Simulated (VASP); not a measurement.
# Settings for PbO: energy to pull the layers apart

PbO, P4/nmm (no. 129), 4 atoms in the cell. VdW-DF2; PAW potentials Pb_d, O (PBE set). VASP 6.6.1.

Wanted: separation energy at the given spacing within 0.2 meV/Å²; stress along the normal within 0.05 GPa.

The series start from Width added to each gap for the separated layers (Å): 8; ENCUT (eV): 520; k spacing (1/Å): 0.4; PREC: Accurate; LASPH: yes; EDIFF (eV): 1e-7; ALGO: Normal. Each series keeps the choices made before it, and each single choice may use up half of a tolerance. Times cover all steps of a run.

## Width added to each gap for the separated layers (Å)

| Width added to each gap for the separated layers (Å) | Separation energy at the given spacing (meV/Å²) | Stress along the normal (GPa) |
|---|---|---|
| 3 | 3.81 | 6.820 |
| 5 | 6.58 | 6.820 |
| 8 | 7.13 | 6.820 |
| 12 | 7.20 | 6.820 |
| 16 (reference) | 7.21 | 6.820 |

Chosen: 8, the loosest value from which every tighter one stays within half of the tolerance.

## ENCUT (eV)

| ENCUT (eV) | Separation energy at the given spacing (meV/Å²) | Stress along the normal (GPa) |
|---|---|---|
| 300 | 6.97 | -14.368 |
| 350 | 7.38 | -2.112 |
| 400 | 7.28 | 3.861 |
| 450 | 7.15 | 6.168 |
| 520 | 7.13 | 6.820 |
| 600 | 7.14 | 6.741 |
| 700 | 7.14 | 6.664 |
| 800 | 7.15 | 6.761 |
| 900 | 7.16 | 6.835 |
| 1000 | 7.16 | 6.848 |
| 1200 (reference) | 7.16 | 6.845 |

Chosen: 900.

## k spacing (1/Å)

| k spacing (1/Å) | Separation energy at the given spacing (meV/Å²) | Stress along the normal (GPa) |
|---|---|---|
| 0.8 | 14.97 | 6.196 |
| 0.55 | 8.53 | 6.712 |
| 0.4 | 7.16 | 6.835 |
| 0.3 | 7.39 | 6.835 |
| 0.22 (reference) | 7.40 | 6.819 |

Chosen: 0.3.

## PREC

| PREC | Separation energy at the given spacing (meV/Å²) | Stress along the normal (GPa) | Time (s) |
|---|---|---|---|
| Low | 7.21 | 6.839 | 67 |
| Normal | 7.39 | 6.836 | 176 |
| Accurate (reference) | 7.39 | 6.835 | 444 |

Chosen: Normal.

## LASPH

| LASPH | Separation energy at the given spacing (meV/Å²) | Stress along the normal (GPa) | Time (s) |
|---|---|---|---|
| no | 7.39 | 6.838 | 179 |
| yes (reference) | 7.39 | 6.836 | 176 |

Chosen: no.

## EDIFF (eV)

| EDIFF (eV) | Separation energy at the given spacing (meV/Å²) | Stress along the normal (GPa) | Time (s) |
|---|---|---|---|
| 0.0001 | 7.42 | 6.745 | 134 |
| 1e-5 | 7.39 | 6.808 | 154 |
| 1e-6 | 7.39 | 6.835 | 162 |
| 1e-7 (reference) | 7.39 | 6.838 | 179 |

Chosen: 1e-6.

A joint check of all choices isn't shown.

## The input

INCAR:
```
SYSTEM = PbO
  PREC = Normal
  ENCUT = 900
  EDIFF = 1E-6
  ISMEAR = 0
  SIGMA = 0.02
  LREAL = .FALSE.
  LASPH = .FALSE.
  GGA_COMPAT = .FALSE.
  ALGO = Normal
  NELM = 150
  ISIF = 2
  LWAVE = .FALSE.
  LCHARG = .FALSE.
  GGA = ML
  LUSE_VDW = .TRUE.
  AGGAC = 0.0
  ZAB_VDW = -1.8867
  KPAR = 4
```

KPOINTS.step1:
```
Automatic mesh
0
Gamma
  6 6 5
  0 0 0
```

KPOINTS.step2:
```
Automatic mesh
0
Gamma
  6 6 2
  0 0 0
```

POSCAR.step1:
```
PbO
1.0
    3.9900000000      0.0000000000      0.0000000000
    0.0000000000      3.9900000000      0.0000000000
    0.0000000000      0.0000000000      5.0100000000
Pb O
2 2
Direct
    0.5000000000      0.0000000000      0.7600000000
    0.0000000000      0.5000000000      0.2400000000
    0.5000000000      0.5000000000      0.0000000000
    0.0000000000      0.0000000000      0.0000000000
```

POSCAR.step2:
```
PbO
1.0
    3.9900000000      0.0000000000      0.0000000000
    0.0000000000      3.9900000000      0.0000000000
    0.0000000000      0.0000000000     13.0100000000
Pb O
2 2
Direct
    0.5000000000      0.0000000000      0.9075787860
    0.0000000000      0.5000000000      0.0924212140
    0.5000000000      0.5000000000      0.0000000000
    0.0000000000      0.0000000000      0.0000000000
```

Commands (each step's output is kept before the next begins):
```
cat potpaw_PBE.64/Pb_d/POTCAR potpaw_PBE.64/O/POTCAR > POTCAR
cp KPOINTS.step1 KPOINTS
cp POSCAR.step1 POSCAR
mpirun -np 4 vasp_std > vasp.out
rm WAVECAR CHG
cp KPOINTS.step2 KPOINTS
cp POSCAR.step2 POSCAR
mpirun -np 4 vasp_std > vasp.out
```

The chosen input took VASP 6.6.1 162 s on 4 cores (Intel Xeon Platinum 8488C (Sapphire Rapids)), a shared host.

## An input that fails: ENCUT 150

It runs to its end, but against the unchanged starting input it is off by 9.04 meV/Å² in the separation energy at the given spacing, 390.801 GPa in the stress along the normal.

Changes against the starting input:
```
(all steps)
- ENCUT = 520
+ ENCUT = 150
```
